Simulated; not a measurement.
Structure types of MgF2 compared at 34 GPa

Structure types of MgF2 are relaxed in primitive cells with their symmetry kept at 34 GPa, on PAW files; LAPW relaxes the small cells further and takes the PAW cell for the others (marked *). The enthalpy is E + pV at zero temperature, without zero-point motion. Only the types listed were tried, and differences under about 5 meV/atom are mesh noise. The real phase may be another.

Computed with an electronic-structure code; functional PBE, scalar-relativistic. Settings: Fermi–Dirac smearing of 0.05 eV, no spin polarisation. Methods: LAPW: all electrons, basis error target 0.5 meV/atom; PAW: frozen-core files, cutoff 420 eV.

k meshes: rutile 7×7×11, fluorite 12×12×12.

Task: Which type is lowest in enthalpy, and by how much?

Result: rutile, 0 meV/atom below fluorite, which is within the noise of the k meshes. The whole table:

```json
{"start type": "rutile*", "ends as": "rutile, P4_2/mnm", "a, b, c (Å)": "4.335, 4.335, 2.898", "V (Å³/atom)": "9.07", "H − H(lowest), LAPW (meV/atom)": "0.0", "same, PAW": "0.0"}
{"start type": "fluorite", "ends as": "fluorite, Fm-3m", "a, b, c (Å)": "4.664, 4.664, 4.664", "V (Å³/atom)": "8.45", "H − H(lowest), LAPW (meV/atom)": "0.0", "same, PAW": "0.4"}
```

Run times: 4 timed runs behind this (inputs of 3 to 6 atoms) took 7.9 to 42 s of wall time each, on 2 threads of Arm Neoverse V1. Launch command: `dft run input.yaml --threads 2 --pin off --max-ram 5120MiB --backend cpu --events-out ev --progress --plain --runs-dir out`. The hosts were shared, so the times are rough. The program was a development build.
